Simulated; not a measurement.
# Relaxing ytterbium (bcc)

Computed with an electronic-structure code, DFT, LDA (PW92), plane waves (420 eV) with PAW, scalar-relativistic. (PAW data from PBE, frozen cores regenerated.)

k-point mesh 10×10×10, Fermi-Dirac smearing 0.1 eV, no spin polarisation. Cell and atoms relax.

Starting structure:

```xyz
1
Lattice="-2.1772 2.1772 2.1772 2.1772 -2.1772 2.1772 2.1772 2.1772 -2.1772" Properties=species:S:1:pos:R:3 pbc="T T T"
Yb    0.0000    0.0000    0.0000
```

What cell does the relaxation end in?

Im-3m with a = 3.883 Å; 29.27 Å³ per atom against 41.28 at the start (-29.1 %).

How much energy does the relaxation gain?

238.4 meV per atom.

Path of the relaxation (the plane waves are chosen anew near the end, which can shift the energy a little):

```csv
step,E − E(final) (meV/atom),V (Å³/atom),P (GPa),max force (eV/Å)
0,238.40,41.281,-4.74,0.000
1,108.39,36.610,-3.93,0.000
2,9.68,31.315,-1.55,0.000
3,0.04,28.618,0.74,0.000
4,-1.19,29.433,-0.06,0.000
5,-1.24,29.369,0.00,0.000
6,0.03,29.369,-0.09,0.000
7,-0.03,29.267,0.00,0.000
8,0.00,29.267,0.00,0.000
```

Timing: the run behind this took 6.7 s (wall time) on 2 threads (processor not recorded). The program was a development build.
